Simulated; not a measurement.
All numbers below come from DFT PBE, scalar-relativistic, plane waves, PAW. Settings: cutoff 420 eV, Γ-centred meshes spaced at most about 0.3 Å⁻¹ (2π included), Gaussian smearing. No spin polarisation in the final relaxations.

These are static total energies at zero pressure. All come from trial cells, and lower structures may exist.

Question: Which of these relaxed structures of BeS is the lowest in energy?
A.

```cif
data_structure
_symmetry_space_group_name_H-M 'Pmmm'
_symmetry_Int_Tables_number 47
_cell_length_a 3.2805
_cell_length_b 3.4975
_cell_length_c 8.0454
_cell_angle_alpha 90.000
_cell_angle_beta 90.000
_cell_angle_gamma 90.000
_cell_volume 92.31
loop_
_atom_site_label
_atom_site_type_symbol
_atom_site_symmetry_multiplicity
_atom_site_Wyckoff_symbol
_atom_site_fract_x
_atom_site_fract_y
_atom_site_fract_z
_atom_site_occupancy
Be1 Be 2 t 0.50000 0.50000 0.16459 1
Be2 Be 1 c 0.00000 0.00000 0.50000 1
S1 S 2 s 0.50000 0.00000 0.31536 1
S2 S 1 e 0.00000 0.50000 0.00000 1
```

B.

```cif
data_structure
_symmetry_space_group_name_H-M 'Pccm'
_symmetry_Int_Tables_number 49
_cell_length_a 3.5070
_cell_length_b 7.7678
_cell_length_c 6.3070
_cell_angle_alpha 90.000
_cell_angle_beta 90.000
_cell_angle_gamma 90.000
_cell_volume 171.81
loop_
_atom_site_label
_atom_site_type_symbol
_atom_site_symmetry_multiplicity
_atom_site_Wyckoff_symbol
_atom_site_fract_x
_atom_site_fract_y
_atom_site_fract_z
_atom_site_occupancy
Be1 Be 4 q 0.83189 0.83353 0.00000 1
Be2 Be 2 h 0.50000 0.50000 0.75000 1
S1 S 4 q 0.32521 0.67392 0.00000 1
S2 S 2 e 0.00000 0.00000 0.25000 1
```

Answer: B. It has space group Pccm (No. 49); the next, A, with space group Pmmm (No. 47), lies 106 meV/atom higher. Counting S atoms around Be (those within 1.25 times the shortest such distance or 1.15 times the sum of covalent radii), the lowest and the next both have Be 4.

Cells relaxed within their symmetry can be saddle points. The Pccm cell of BeS came from shaking the Pmmm one. The part of the Crystallography Open Database at hand lists BeS in space group No. 216, which no cell shown has. Some structure types and database cells were kept out of the candidates from the start, so a known form may be missing.

Run times: of two of the runs behind this (PBE cell relaxation; inputs of 6 to 12 atoms), the shorter took 44 s of wall time and the longer 48 s, on one thread of Arm Neoverse V2. Launch command: `dft run input.yaml --threads 1 --pin off --max-ram 2560MiB --backend cpu --events-out ev --progress --plain --runs-dir out`. The hosts were shared, so the times are rough. The program was a development build.
